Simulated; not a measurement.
The calculation used an electronic-structure code, DFT PBE, scalar-relativistic, plane waves, PAW. All cells share a 420 eV cutoff and Γ-centred k meshes spaced at most about 0.3 Å⁻¹ (about 0.25 or finer for metals, 2π included). No spin polarisation.

All energies are static (0 K, no zero-point motion).

Two forms of Sc2SnSe5 were relaxed alike.

A.

```yaml
crystal:
  lattice:
    - [2.75955, -6.74296, 0.00000]
    - [2.75955, 6.74296, 0.00000]
    - [0.00000, 0.00000, 12.81128]
  atoms:
    - { symbol: Sc, position: [0.83524, 0.16476, 0.06239] }
    - { symbol: Sc, position: [0.83524, 0.16476, 0.43761] }
    - { symbol: Sc, position: [0.16476, 0.83524, 0.56239] }
    - { symbol: Sc, position: [0.16476, 0.83524, 0.93761] }
    - { symbol: Sn, position: [0.19132, 0.80868, 0.25000] }
    - { symbol: Sn, position: [0.80868, 0.19132, 0.75000] }
    - { symbol: Se, position: [0.31487, 0.68513, 0.07537] }
    - { symbol: Se, position: [0.03276, 0.96724, 0.09431] }
    - { symbol: Se, position: [0.74969, 0.25031, 0.25000] }
    - { symbol: Se, position: [0.31487, 0.68513, 0.42463] }
    - { symbol: Se, position: [0.03276, 0.96724, 0.40569] }
    - { symbol: Se, position: [0.68513, 0.31487, 0.57537] }
    - { symbol: Se, position: [0.96724, 0.03276, 0.59431] }
    - { symbol: Se, position: [0.25031, 0.74969, 0.75000] }
    - { symbol: Se, position: [0.68513, 0.31487, 0.92463] }
    - { symbol: Se, position: [0.96724, 0.03276, 0.90569] }
```

B.

```yaml
crystal:
  lattice:
    - [6.12159, -2.79513, 0.00000]
    - [6.12159, 2.79513, 0.00000]
    - [-5.90848, 0.00000, 6.26440]
  atoms:
    - { symbol: Sc, position: [0.19756, 0.19756, 0.77962] }
    - { symbol: Sc, position: [0.80244, 0.80244, 0.22038] }
    - { symbol: Sn, position: [0.00000, 0.00000, 0.00000] }
    - { symbol: Se, position: [0.28270, 0.28270, 0.17627] }
    - { symbol: Se, position: [0.71730, 0.71730, 0.82373] }
    - { symbol: Se, position: [0.92364, 0.92364, 0.61487] }
    - { symbol: Se, position: [0.07636, 0.07636, 0.38513] }
    - { symbol: Se, position: [0.50000, 0.50000, 0.00000] }
```

Task: Which is lower in energy, and by how much?

Result: A is lower, by 51 meV/atom. A has space group Cmcm (No. 63), 29.8 Å³/atom and a gap of 0.73 eV on its mesh; B has space group C2/m (No. 12), 26.8 Å³/atom and no gap. A holds Se–Se pairs (shortest 2.57 Å); in B the shortest Se–Se distance is 3.53 Å. The lower one is the more open, so pressure narrows the difference. In A, Sc has 6 Se at 2.67–2.78 Å; Sn has 6 Se at 2.79–2.92 Å; Se on a site of symmetry m is surrounded by 3 Sc at 2.69–2.78 Å and 1 Sn at 2.79 Å; 2 more sites not described. In B, Sc has 2 Se at 2.59–2.61 Å and 4 Se at 2.77–2.81 Å; Sn has 6 Se at 2.66–2.80 Å; Se on a site of symmetry m has 1 Sn at 2.66 Å and 3 Sc at 2.80–2.81 Å; 2 more sites not described. Both come from invented guesses. The lowest form computed isn't among them: it has space group P-3m1 (No. 164), 28.4 Å³/atom and lies 72 meV/atom below the best shown.

Kohn–Sham gaps at this level usually fall short of measured ones. The zero gap of C2/m may come from the functional, which often closes small gaps. Cells relaxed within their symmetry can be saddle points. Some types were kept out of the candidates beforehand, so the set may lack a known form.
